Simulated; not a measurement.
The calculation used an electronic-structure code, DFT PBE, scalar-relativistic, plane waves, PAW. All cells share a 420 eV cutoff and Γ-centred k meshes spaced about 0.3 Å⁻¹ or finer (0.25 for metals, 2π included). Collinear spin in cells that started with moments and kept them past the coarse steps, no spin elsewhere.

All energies are static (0 K, no zero-point motion). All come from trial cells, and lower structures may exist.

Task: Which of these relaxed structures of ScTiF5 is the lowest in energy?
1. Space group Immm (No. 71), orthorhombic, a = 3.833 Å, b = 6.718 Å, c = 8.092 Å. Sc is surrounded by 2 F at 1.99 Å and 4 F at 2.28 Å; Ti is surrounded by 2 F at 1.92 Å and 4 F at 2.05–2.12 Å; F on a site of symmetry mm2 has 1 Sc at 1.99 Å and 1 Ti at 2.05 Å; F on a site of symmetry mmm has 2 Ti at 1.92 Å; 1 more site not described.
2. Space group P4/mmm (No. 123), tetragonal, a = 3.495 Å, c = 5.985 Å. Sc has 12 F at 2.47 Å; Ti has 8 F at 2.15 Å; F on a site of symmetry 2mm has 2 Ti at 2.15 Å, 2 Sc at 2.47 Å and 7 F at 2.47–2.51 Å; F on a site of symmetry 4/mmm has 8 F at 2.47 Å and 4 Sc at 2.47 Å.
3. Space group C2/c (No. 15), monoclinic, a = 7.876 Å, b = 7.988 Å, c = 7.563 Å, β = 119.6°. Sc has 6 F at 1.99–2.08 Å; Ti is surrounded by 2 F at 2.03 Å, 2 F at 2.16 Å and 2 F at 2.48 Å; around F on a site of symmetry 1 lie 1 Sc at 2.08 Å, 1 Ti at 2.16 Å and 1 Ti at 2.48 Å; F on a second site of symmetry 1 is surrounded by 1 Sc at 2.02 Å and 1 Ti at 2.03 Å; 1 more site not described.

Result: 3. It has space group C2/c (No. 15); the next, 1, with space group Immm (No. 71), lies 39 meV/atom higher. Largest moments: 3 1.3 μB, 1 1.0 μB, 2 1.1 μB. Counting F atoms around Sc and Ti (those within 1.25 times the shortest such distance or 1.15 times the sum of covalent radii, 1.27 where that leaves under three; a plus sign parts nearer from farther groups), the lowest has Sc 6, Ti 4+2 and the next has Sc 2+4, Ti 6.

In such compounds of Ti a zero gap at this level may well be an artefact, since no Hubbard U is applied. Another magnetic order may lie lower. Cells relaxed within their symmetry can be saddle points. Some structure types and database cells were kept out of the candidates from the start, so a known form may be missing.

Cost: 6 of the runs behind this (PBE cell relaxation; inputs of 7 to 14 atoms) took 13 s to 18 min of wall time each (median 78 s), on one thread of Intel Xeon 6975P-C (Granite Rapids). Launch command: `dft run input.yaml --threads 1 --pin off --max-ram 2560MiB --backend cpu --events-out ev --progress --plain --runs-dir out`. The hosts were shared, so the times are rough. The program was a development build.
